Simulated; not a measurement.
Method: DFT PBE, scalar-relativistic, plane waves, PAW. Settings: cutoff 420 eV, Γ-centred meshes spaced at most about 0.3 Å⁻¹, and about 0.25 Å⁻¹ or finer for metals (2π included), Gaussian smearing. No spin polarisation.

All energies are static (0 K, no zero-point motion).

Two relaxed structures of Tl2Se:

A.

```cif
data_structure
_symmetry_space_group_name_H-M 'R3m:H'
_symmetry_Int_Tables_number 160
_cell_length_a 4.2887
_cell_length_b 4.2887
_cell_length_c 20.4613
_cell_angle_alpha 90.000
_cell_angle_beta 90.000
_cell_angle_gamma 120.000
_cell_volume 325.92
loop_
_atom_site_label
_atom_site_type_symbol
_atom_site_symmetry_multiplicity
_atom_site_Wyckoff_symbol
_atom_site_fract_x
_atom_site_fract_y
_atom_site_fract_z
_atom_site_occupancy
Tl1 Tl 3 a 0.00000 0.00000 0.11206 1
Tl2 Tl 3 a 0.66667 0.33333 0.26785 1
Se1 Se 3 a 0.66667 0.33333 0.02374 1
```

B.

```cif
data_structure
_symmetry_space_group_name_H-M 'P6_3/mmc'
_symmetry_Int_Tables_number 194
_cell_length_a 4.3081
_cell_length_b 4.3081
_cell_length_c 13.2641
_cell_angle_alpha 90.000
_cell_angle_beta 90.000
_cell_angle_gamma 120.000
_cell_volume 213.19
loop_
_atom_site_label
_atom_site_type_symbol
_atom_site_symmetry_multiplicity
_atom_site_Wyckoff_symbol
_atom_site_fract_x
_atom_site_fract_y
_atom_site_fract_z
_atom_site_occupancy
Tl1 Tl 4 f 0.33333 0.66667 0.38616 1
Se1 Se 2 b 0.00000 0.00000 0.25000 1
```

Question: Which form is favoured at zero pressure, and by what margin per atom?

Answer: They are level within the accuracy (5 meV/atom apart, with B the lower in these runs). A has the anti-3R molybdenite type, space group R3m (No. 160), 36.2 Å³/atom and a gap of 0.09 eV on its mesh; B has space group P6_3/mmc (No. 194), 35.5 Å³/atom and no gap. In A, around Tl on its first site lie 3 Se at 3.07 Å; Tl on its second site is surrounded by 3 Se at 3.08 Å; Se has 6 Tl at 3.07–3.08 Å. In B, around Tl lie 3 Se at 3.07 Å; Se has 6 Tl at 3.07 Å. Both come from invented guesses.

The k mesh leaves some 4 meV/atom of noise in the energy of each metallic cell. No dispersion correction is applied, so the spacing and binding between layers, chains or molecules are poorly described (R3m, P6_3/mmc), and this can change margins and order among such cells. Spin–orbit coupling, which can matter for Tl, is left out. Kohn–Sham gaps at this level usually fall short of measured ones. The missing spin–orbit coupling can work the other way here. The zero gap of P6_3/mmc may come from the functional, which often closes small gaps. Cells relaxed within their symmetry can be saddle points.
